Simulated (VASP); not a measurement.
Here is a VASP 6.6.1 calculation.

INCAR

```
SYSTEM = InAs
PREC = Accurate ; ENCUT = 600
EDIFF = 1E-7 ; ISMEAR = 0
SIGMA = 0.02 ; LREAL = .FALSE.
LASPH = .TRUE. ; NELM = 60
ALGO = Normal ; ISIF = 3
LWAVE = .FALSE. ; LCHARG = .FALSE.
GGA = CA ; IBRION = 2
NSW = 60 ; EDIFFG = -0.02
LATTICE_CONSTRAINTS = .FALSE. .FALSE. .TRUE.
```

The input KPOINTS:

```
regular mesh
0
G
  7 5 7
  0 0 0
```

File POSCAR:

```
InAs
1.0
    4.3290250800      0.0000000000      0.0000000000
    0.0000000000      6.1221659800      0.0000000000
    0.0000000000      0.0000000000      4.3056586859
In As
2 2
Direct
    0.0000000000      0.0000000000      0.0000000000
    0.5000000000      0.5000000000      0.5000000000
    0.0000000000      0.2500000000      0.5000000000
    0.5000000000      0.7500000000      0.0000000000
```

Potentials or basis: VASP PAW LDA potentials, release 64 (In_d, As).

Launch:

```console
$ cat potpaw_LDA.64/In_d/POTCAR potpaw_LDA.64/As/POTCAR > POTCAR
$ mpirun -np 1 vasp_std > vasp.out
```

Q: Estimate the relaxed cell.

A: a = 4.329 Å, b = 6.122 Å, c = 4.222 Å, α = 90.00°, β = 90.00°, γ = 90.00°.

Q: Predict the space group after relaxing (to 0.05 Å).

A: Imm2 (No. 44).

Q: Estimate the relaxed volume.

A: 27.97 Å³/atom.

Q: What does it give for the band gap on the k mesh?

A: 0.07 eV.

Final structure:
```yaml
crystal:
  lattice:
    - [4.32903, 0.00000, 0.00000]
    - [0.00000, 6.12217, 0.00000]
    - [0.00000, 0.00000, 4.22152]
  atoms:
    - { symbol: In, position: [0.00000, 0.99788, 0.00000] }
    - { symbol: In, position: [0.50000, 0.49788, 0.50000] }
    - { symbol: As, position: [0.00000, 0.25212, 0.50000] }
    - { symbol: As, position: [0.50000, 0.75212, 0.00000] }
```

Caveat: spin-orbit coupling is left out, which moves the levels of the heavy elements; an odd mesh through Γ misses points on the zone boundary, where band edges often lie. LDA gaps usually lie below the measured ones, often by a third to a half.

Timing: the LDA cell relaxation behind this (4 atoms in its input) took 4 min (wall time) on one MPI rank of Intel Xeon Platinum 8488C (Sapphire Rapids). The host was shared, so the time is rough.
